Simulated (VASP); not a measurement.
# Native point defects of Te2Mo, part 5 of 15

Which native defect is cheapest in Te2Mo, and how does that change with the growth condition? The start is a cell from a database of measured crystal structures.

VASP 6.6.1, plane waves and PAW; the level of theory is named at each step.

So far. Step 2 (The host at zero pressure): The run ended after 14 ionic steps, 0.054 eV below its first step, once forces and stress met EDIFFG = -0.02. Step 4 (The supercell without the defect): The perfect cell has a gap of 0.99 eV on this mesh, with its valence-band top at 7.471 eV, and charged states follow.

**5. Reference Mo**

This step: LDA; plane waves and PAW (Mo) (VASP 6.6.1).

System of this step: Mo. It takes space group Im-3m (No. 229, cubic). The conventional cell has a = 3.150 Å, b = 3.150 Å, c = 3.150 Å, α = 90.00°, β = 90.00°, γ = 90.00°. Nearest to Mo lie 8 Mo at 2.73 Å.

The reference for Mo is its crystal, relaxed at the cutoff of the large cell.

File INCAR:

```
SYSTEM = Mo
PREC = Normal
ENCUT = 300
EDIFF = 1E-05
NELM = 120
ISMEAR = 1
SIGMA = 0.1
LREAL = Auto
ALGO = Fast
GGA = CA
NBANDS = 9
LASPH = .TRUE.
LORBIT = 11
LWAVE = .FALSE.
LCHARG = .FALSE.
KPAR = 8
IBRION = 2
NSW = 25
ISIF = 3
EDIFFG = -0.02
POTIM = 0.4
```

File POSCAR:

```
Mo
1.0
   -1.5750000000      1.5750000000      1.5750000000
    1.5750000000     -1.5750000000      1.5750000000
    1.5750000000      1.5750000000     -1.5750000000
Mo
1
Direct
    0.0000000000      0.0000000000      0.0000000000
```

File KPOINTS:

```
Automatic mesh
0
Gamma
12 12 12
0 0 0
```

Potentials, in the order of the species: Mo (LDA family, release 64).

Launch:

```console
$ mpirun -np 8 vasp_std
```

Log:

```text
[banner, memory and clock lines left out]
running    8 mpi-ranks, on    1 nodes
 distrk:  each k-point on    1 cores,    8 groups
 distr:  one band on    1 cores,    1 groups

 POSCAR found type information on POSCAR Mo
 POSCAR found :  1 types and       1 ions
 [... a notice as in an earlier step ...]

|                                                                             |
|               ----> ADVICE to this user running VASP <----                  |
|                                                                             |
|     You have a (more or less) 'small supercell' and for smaller cells       |
|     it is recommended to use the reciprocal-space projection scheme!        |
|     The real-space optimization is not efficient for small cells and it     |
|     is also less accurate ...                                               |
|     Therefore, set LREAL=.FALSE. in the INCAR file.                         |
|                                                                             |

 LDA part: xc-table for (Slater(with rela. corr.)+CA(PZ))
 , standard interpolation
 POSCAR, INCAR and KPOINTS ok, starting setup
 FFT: planning ... GRIDC
 FFT: planning ... GRID_SOFT
 FFT: planning ... GRID
 WAVECAR not read
 entering main loop
       N       E                     dE             d eps       ncg     rms          rms(c)
DAV:   1    -0.252602831316E+01   -0.25260E+01   -0.21252E+03  1424   0.344E+02
DAV:   2    -0.128639824601E+02   -0.10338E+02   -0.99279E+01  1426   0.752E+01
DAV:   3    -0.129779057321E+02   -0.11392E+00   -0.11254E+00  1462   0.739E+00
DAV:   4    -0.129780100677E+02   -0.10434E-03   -0.10434E-03  1420   0.216E-01
DAV:   5    -0.129780101797E+02   -0.11200E-06   -0.11078E-06  1443   0.667E-03    0.150E+01
RMM:   6    -0.123654781369E+02    0.61253E+00   -0.33290E-01  1296   0.384E+00    0.548E+00
RMM:   7    -0.122066840928E+02    0.15879E+00   -0.21925E-01  1296   0.313E+00    0.865E-01
RMM:   8    -0.122024048977E+02    0.42792E-02   -0.10639E-02  1296   0.103E+00    0.143E-01
RMM:   9    -0.122022596990E+02    0.14520E-03   -0.52418E-04  1287   0.174E-01    0.323E-02
RMM:  10    -0.122022565340E+02    0.31650E-05   -0.73879E-05  1291   0.588E-02
   1 F= -.12202257E+02 E0= -.12202182E+02  d E =-.122023E+02
 curvature:   0.00 expect dE= 0.000E+00 dE for cont linesearch  0.000E+00
 trial: gam= 0.00000 g(F)=  0.766E-64 g(S)=  0.185E+00 ort = 0.000E+00 (trialstep = 0.100E+01)
 search vector abs. value=  0.185E+00
 bond charge predicted
       N       E                     dE             d eps       ncg     rms          rms(c)
DAV:   1    -0.122485416780E+02   -0.46282E-01   -0.92043E+00  1298   0.230E+01    0.832E+00
RMM:   2    -0.121036034513E+02    0.14494E+00   -0.75802E-02  1296   0.235E+00    0.290E+00
RMM:   3    -0.120613490969E+02    0.42254E-01   -0.34219E-02  1296   0.127E+00    0.262E-01
RMM:   4    -0.120608619199E+02    0.48718E-03   -0.23010E-03  1296   0.416E-01    0.103E-01
RMM:   5    -0.120609947710E+02   -0.13285E-03   -0.22201E-04  1244   0.772E-02    0.139E-02
RMM:   6    -0.120610133318E+02   -0.18561E-04   -0.29607E-05  1107   0.298E-02    0.246E-02
RMM:   7    -0.120610129337E+02    0.39805E-06   -0.35932E-06   830   0.152E-02
   2 F= -.12061013E+02 E0= -.12060995E+02  d E =0.141244E+00
 trial-energy change:    0.141244  1 .order    0.157116   -0.184555    0.498786
 step:   0.2993(harm=  0.2701)  dis= 0.00000  next Energy=   -12.230301 (dE=-0.280E-01)
 bond charge predicted
       N       E                     dE             d eps       ncg     rms          rms(c)
DAV:   1    -0.123212250469E+02   -0.26021E+00   -0.43850E+00  1298   0.155E+01    0.554E+00
RMM:   2    -0.122493579800E+02    0.71867E-01   -0.49961E-02  1296   0.187E+00    0.210E+00
RMM:   3    -0.122309162175E+02    0.18442E-01   -0.16573E-02  1296   0.861E-01    0.608E-02
RMM:   4    -0.122306986080E+02    0.21761E-03   -0.96355E-04  1296   0.272E-01    0.332E-02
RMM:   5    -0.122307296768E+02   -0.31069E-04   -0.12267E-04  1210   0.570E-02    0.230E-02
RMM:   6    -0.122307369542E+02   -0.72774E-05   -0.25596E-05  1030   0.242E-02
   3 F= -.12230737E+02 E0= -.12230731E+02  d E =-.284804E-01
 curvature:  -0.13 expect dE=-0.377E-05 dE for cont linesearch -0.377E-05
 trial: gam=-0.01215 g(F)=  0.271E-64 g(S)=  0.279E-04 ort = 0.227E-02 (trialstep = 0.860E+00)
 search vector abs. value=  0.433E-08
 reached required accuracy - stopping structural energy minimisation
```

Elapsed: 2.6 s, on 8 MPI ranks of Intel Xeon Platinum 8375C at 2.90GHz (Ice Lake), shared host; peak memory 0.79 GiB.

Parts of OUTCAR (step 5):

```text
   k-points           NKPTS =     72   k-points in BZ     NKDIM =     72   number of bands    NBANDS=      9

   ENCUT  =  300.0 eV  22.05 Ry    4.70 a.u.   3.85  3.85  3.85*2*pi/ulx,y,z

   NELECT =       6.0000    total number of electrons

 E-fermi :   7.2397

 k-point     1 :       0.0000    0.0000    0.0000
  band No.  band energies     occupation
      1      -0.0827      2.00000
      2       5.8008      2.00000
      3       5.8008      2.00000
      4       5.8008      2.00000
      5       8.9610     -0.00000
      6       8.9610     -0.00000
      7      23.8566      0.00000
      8      23.8566      0.00000
      9      23.8566      0.00000

  Total       -0.0155352     -0.0155352     -0.0155352      0.0000000      0.0000000      0.0000000
  in kB       -1.6644404     -1.6644404     -1.6644404      0.0000000      0.0000000      0.0000000
  external PRESSURE =      -1.6644404 kB  Pullay stress =       0.0000000 kB

 POSITION                                       TOTAL-FORCE (eV/Angst)
 -----------------------------------------------------------------------------------
      0.00000      0.00000     -0.00000         0.000000      0.000000      0.000000
 -----------------------------------------------------------------------------------
    total drift:                               -0.000000      0.000000     -0.000000

  FREE ENERGIE OF THE ION-ELECTRON SYSTEM (eV)
  ---------------------------------------------------
  free  energy   TOTEN  =       -12.2307369542 eV

  energy  without entropy=      -12.2307179290  energy(sigma->0) =      -12.23073061

[... 1 part as in an earlier step ...]

[... 15 further parts left out ...]
```

The run keeps the 48 symmetry operations of its start, so it cannot find a distortion of lower symmetry.

Step by step:

| step | energy less that of the first step (eV) | largest force (eV/Å) | pressure (GPa) | volume (Å³) |
| --- | --- | --- | --- | --- |
| 1 | 0.0000 | 0.0000 | -12.94 | 15.63 |
| 2 | 0.1412 | 0.0000 | 40.64 | 13.45 |
| 3 | -0.0285 | 0.0000 | -0.17 | 14.95 |

```csv
"conventional cell, symmetrised",before,after,change
a (Å),3.150,3.104,-1.5 %
b (Å),3.150,3.104,-1.5 %
c (Å),3.150,3.104,-1.5 %
volume (Å³/atom),15.63,14.95,-4.3 %
```

The relaxed structure:

```cif
data_structure
_symmetry_space_group_name_H-M 'P 1'
_symmetry_Int_Tables_number 1
_cell_length_a 2.6882
_cell_length_b 2.6882
_cell_length_c 2.6882
_cell_angle_alpha 109.471
_cell_angle_beta 109.471
_cell_angle_gamma 109.471
_cell_volume 14.95
loop_
_atom_site_label
_atom_site_type_symbol
_atom_site_fract_x
_atom_site_fract_y
_atom_site_fract_z
_atom_site_occupancy
Mo1 Mo 0.00000 0.00000 0.00000 1
```

This step gave:

```yaml
electronic_cycles: 23
electrons: 6
free_energy_toten: -12.23 eV
fermi_energy: 7.240 eV
labelled_metallic_from_the_levels_on_this_mesh: yes
```

The run ended after 3 ionic steps, 0.028 eV below its first step, once forces and stress met EDIFFG = -0.02.

Energy at zero smearing: -12.23073 eV.

**6. Reference Te**

This step: LDA; plane waves and PAW (Te) (VASP 6.6.1).

System of this step: Te. Symmetry: P3_121, No. 152, trigonal system. Conventional cell: a = 4.601 Å, b = 4.601 Å, c = 5.900 Å, α = 90.00°, β = 90.00°, γ = 120.00°. Nearest to Te lie 2 Te at 2.84 Å.

The reference for Te is its crystal, relaxed at the cutoff of the large cell.

File INCAR:

```
SYSTEM = Te
PREC = Normal
ENCUT = 300
EDIFF = 1E-05
NELM = 120
ISMEAR = 0
SIGMA = 0.1
LREAL = Auto
ALGO = Fast
GGA = CA
NBANDS = 15
LORBIT = 11
LWAVE = .FALSE.
LCHARG = .FALSE.
KPAR = 8
LASPH = .TRUE.
IBRION = 2
NSW = 25
ISIF = 3
EDIFFG = -0.02
POTIM = 0.4
```

File POSCAR:

```
Te
1.0
    4.6013525159      0.0000000000      0.0000000000
   -2.3006762580      3.9848881706      0.0000000000
    0.0000000000      0.0000000000      5.9000620010
Te
3
Direct
    0.2566971700      0.0000000000      0.3333333300
    0.0000000000      0.2566971700      0.6666666700
    0.7433028300      0.7433028300      0.0000000000
```

File KPOINTS:

```
Automatic mesh
0
Gamma
7 7 5
0 0 0
```

PAW data sets: Te (LDA family, release 64).

Launch:

```console
$ mpirun -np 8 vasp_std
```

Log:

```text
[banner, memory and clock lines left out]
running    8 mpi-ranks, on    1 nodes
 distrk:  each k-point on    1 cores,    8 groups
 distr:  one band on    1 cores,    1 groups

 POSCAR found type information on POSCAR Te
 POSCAR found :  1 types and       3 ions
 [... a notice as in an earlier step ...]

 [... a notice as in an earlier step ...]

 LDA part: xc-table for (Slater(with rela. corr.)+CA(PZ))
 , standard interpolation
 POSCAR, INCAR and KPOINTS ok, starting setup
 FFT: planning ... GRIDC
 FFT: planning ... GRID_SOFT
 FFT: planning ... GRID
 WAVECAR not read
 entering main loop
       N       E                     dE             d eps       ncg     rms          rms(c)
DAV:   1     0.546169715918E+02    0.54617E+02   -0.46509E+03   960   0.607E+02
DAV:   2    -0.769545201208E+01   -0.62312E+02   -0.59604E+02  1283   0.118E+02
DAV:   3    -0.112312631371E+02   -0.35358E+01   -0.35246E+01  1156   0.326E+01
DAV:   4    -0.113035701575E+02   -0.72307E-01   -0.72302E-01  1478   0.548E+00
DAV:   5    -0.113039266378E+02   -0.35648E-03   -0.35648E-03  1205   0.323E-01    0.114E+01
RMM:   6    -0.112574391743E+02    0.46487E-01   -0.22271E-02   960   0.755E-01    0.702E+00
RMM:   7    -0.112399200955E+02    0.17519E-01   -0.47008E-02   960   0.123E+00    0.254E-01
RMM:   8    -0.112391973975E+02    0.72270E-03   -0.73572E-03   960   0.583E-01    0.701E-02
RMM:   9    -0.112392576384E+02   -0.60241E-04   -0.92737E-04   982   0.247E-01    0.615E-02
RMM:  10    -0.112392630240E+02   -0.53856E-05   -0.14562E-04   968   0.102E-01    0.861E-03
RMM:  11    -0.112392669662E+02   -0.39422E-05   -0.48344E-05   842   0.526E-02
   1 F= -.11239267E+02 E0= -.11239267E+02  d E =-.112393E+02
 curvature:   0.00 expect dE= 0.000E+00 dE for cont linesearch  0.000E+00
 trial: gam= 0.00000 g(F)=  0.205E-02 g(S)=  0.109E+00 ort = 0.000E+00 (trialstep = 0.100E+01)
 search vector abs. value=  0.111E+00
 bond charge predicted
       N       E                     dE             d eps       ncg     rms          rms(c)
DAV:   1    -0.114847186500E+02   -0.24546E+00   -0.41920E+00   967   0.919E+00    0.244E+00
RMM:   2    -0.113497273315E+02    0.13499E+00   -0.17029E-01   960   0.228E+00    0.118E+00
RMM:   3    -0.112940205979E+02    0.55707E-01   -0.13888E-01   960   0.175E+00    0.715E-01
RMM:   4    -0.112946336392E+02   -0.61304E-03   -0.11658E-02   960   0.686E-01    0.727E-01
RMM:   5    -0.112948091466E+02   -0.17551E-03   -0.16685E-03   961   0.269E-01    0.807E-01
RMM:   6    -0.112950461482E+02   -0.23700E-03   -0.28701E-03   963   0.259E-01    0.524E-01
RMM:   7    -0.112944290021E+02    0.61715E-03   -0.77309E-04   960   0.165E-01    0.210E-01
RMM:   8    -0.112943458654E+02    0.83137E-04   -0.13206E-04   960   0.788E-02    0.160E-01
RMM:   9    -0.112943408456E+02    0.50198E-05   -0.17687E-05   672   0.288E-02
   2 F= -.11294341E+02 E0= -.11294341E+02  d E =-.550739E-01
[... from here on, the cycles between the ionic steps are left out ...]
   3 F= -.11294204E+02 E0= -.11294204E+02  d E =-.549367E-01
   4 F= -.11326688E+02 E0= -.11326688E+02  d E =-.324844E-01
   5 F= -.11391642E+02 E0= -.11391641E+02  d E =-.974384E-01
   6 F= -.11336961E+02 E0= -.11336603E+02  d E =-.427573E-01
   7 F= -.11402642E+02 E0= -.11402640E+02  d E =-.108438E+00
   8 F= -.11403020E+02 E0= -.11403018E+02  d E =-.108816E+00
   9 F= -.11396595E+02 E0= -.11396591E+02  d E =0.642468E-02
  10 F= -.11408578E+02 E0= -.11408576E+02  d E =-.555842E-02
  11 F= -.11408579E+02 E0= -.11408577E+02  d E =-.555931E-02
  12 F= -.11409413E+02 E0= -.11409408E+02  d E =-.834389E-03
 trial-energy change:   -0.000834  1 .order   -0.000820   -0.001016   -0.000625
 step:   4.5599(harm=  4.5599)  dis= 0.01101  next Energy=   -11.409897 (dE=-0.132E-02)
 bond charge predicted
       N       E                     dE             d eps       ncg     rms          rms(c)
DAV:   1    -0.114100935360E+02   -0.67907E-03   -0.75113E-02  1107   0.149E+00    0.166E-01
RMM:   2    -0.114101522160E+02   -0.58680E-04   -0.31168E-03   960   0.334E-01    0.693E-02
RMM:   3    -0.114101034637E+02    0.48752E-04   -0.37903E-04   960   0.137E-01    0.238E-02
RMM:   4    -0.114101001975E+02    0.32662E-05   -0.56871E-05   942   0.585E-02
  13 F= -.11410100E+02 E0= -.11410082E+02  d E =-.152134E-02
 curvature:  -2.54 expect dE=-0.840E-04 dE for cont linesearch -0.582E-05
 trial: gam=-0.05631 g(F)=  0.328E-05 g(S)=  0.299E-04 ort = 0.384E-04 (trialstep = 0.232E+01)
 search vector abs. value=  0.309E-04
 reached required accuracy - stopping structural energy minimisation
```

Wall time 19 s (8 MPI ranks); peak memory 1.1 GiB; 2.2 min of CPU time.

OUTCAR, selected parts (step 6):

```text
   k-points           NKPTS =     32   k-points in BZ     NKDIM =     32   number of bands    NBANDS=     15

   ENCUT  =  300.0 eV  22.05 Ry    4.70 a.u.   6.50  6.50  8.33*2*pi/ulx,y,z

   NELECT =      18.0000    total number of electrons

 E-fermi :   6.8816

 k-point     1 :       0.0000    0.0000    0.0000
  band No.  band energies     occupation
    ...
      5       4.2445      2.00000
      6       4.2446      2.00000
      7       5.0160      2.00000
      8       5.0160      2.00000
      9       5.6271      2.00000
     10       7.8416      0.00000
     11       7.8416      0.00000
     12       8.5190      0.00000
     13      11.6238      0.00000
     14      11.6238      0.00000
    ...

  Total       -0.0298943     -0.0298943     -0.0231011      0.0000000      0.0000000      0.0000000
  in kB       -0.5087649     -0.5087649     -0.3931532      0.0000000      0.0000000      0.0000000
  external PRESSURE =      -0.4702277 kB  Pullay stress =       0.0000000 kB

 POSITION                                       TOTAL-FORCE (eV/Angst)
 -----------------------------------------------------------------------------------
      1.23001      0.00000      1.97508         0.005322      0.000000      0.000000
      3.66824      1.06522      3.95016        -0.002661      0.004609      0.000000
      1.52662      2.64418      0.00000        -0.002661     -0.004609     -0.000000
 -----------------------------------------------------------------------------------
    total drift:                                0.000004     -0.000000      0.000000

  FREE ENERGIE OF THE ION-ELECTRON SYSTEM (eV)
  ---------------------------------------------------
  free  energy   TOTEN  =       -11.4101001975 eV

  energy  without entropy=      -11.4100638034  energy(sigma->0) =      -11.41008200

[... 1 part as in an earlier step ...]

[... 15 further parts left out ...]
```

After so large a change of volume the plane waves of the start cell no longer fit, so the final stress carries a basis-set error. The run keeps the 6 symmetry operations of its start, so it cannot find a distortion of lower symmetry.

Step by step:

```csv
step,energy less that of the first step (eV),largest force (eV/Å),pressure (GPa),volume (Å³)
1,0.0000,0.1330,-2.49,108.18
2,-0.0551,0.5032,0.58,101.32
3,-0.0549,0.4689,0.07,101.93
4,-0.0874,0.4061,0.02,100.45
5,-0.1524,0.2115,0.33,96.04
6,-0.0977,0.0400,3.09,87.33
7,-0.1634,0.1444,0.84,93.53
8,-0.1638,0.1285,0.94,92.87
9,-0.1573,0.0749,-1.49,96.44
10,-0.1693,0.0463,-0.07,94.31
11,-0.1693,0.0488,-0.07,94.28
12,-0.1701,0.0269,-0.07,94.22
13,-0.1708,0.0053,-0.05,94.14
```

```csv
"conventional cell, symmetrised",before,after,change
a (Å),4.601,4.283,-6.9 %
b (Å),4.601,4.283,-6.9 %
c (Å),5.900,5.925,+0.4 %
volume (Å³/atom),36.06,31.38,-13.0 %
```

The atoms that moved most (Å, as changes of fractional coordinates times the final cell):

```
atom      dx      dy     dz  length
 Te2  -0.065   0.113  0.000   0.131
 Te3  -0.065  -0.113  0.000   0.131
 Te1   0.131   0.000  0.000   0.131
```

Final coordinates:

```xyz
3
Lattice="4.2832 0.0000 0.0000 -2.1416 3.7094 0.0000 0.0000 0.0000 5.9252" Properties=species:S:1:pos:R:3 pbc="T T T"
Te    1.2300    0.0000    1.9751
Te   -0.6150    1.0652    3.9502
Te    1.5266    2.6442    0.0000
```

Numbers from this step:

```yaml
electronic_cycles: 89
electrons: 18
free_energy_toten: -11.41 eV
fermi_energy: 6.882 eV
labelled_metallic_from_the_levels_on_this_mesh: no
gap_on_the_k_mesh: 0.4077 eV
least_direct_gap_on_the_k_mesh: 0.5811 eV
```

The run ended after 13 ionic steps, 0.171 eV below its first step, once forces and stress met EDIFFG = -0.02.

Energy at zero smearing: -11.41008 eV.

(Continued in part 6 of 15.)

[Lines on the potential files, build, host, timing and source positions are cut from VASP's logs without a mark.]

[Logs are printed without paths, hosts, clocks, repeated set-up lines and the standing remarks that a program may print on its own settings, such as how far it seeks lower states.]

[Hosts, paths, dates, database ids (printed as entryN), source tags and the programs' standing remarks are cut or masked in the printed files.]

[In band tables of VASP the shares of atoms and orbitals are scaled to a sum of 1 inside the atoms' spheres.]

[Runs that stopped without an error message from VASP are left out.]
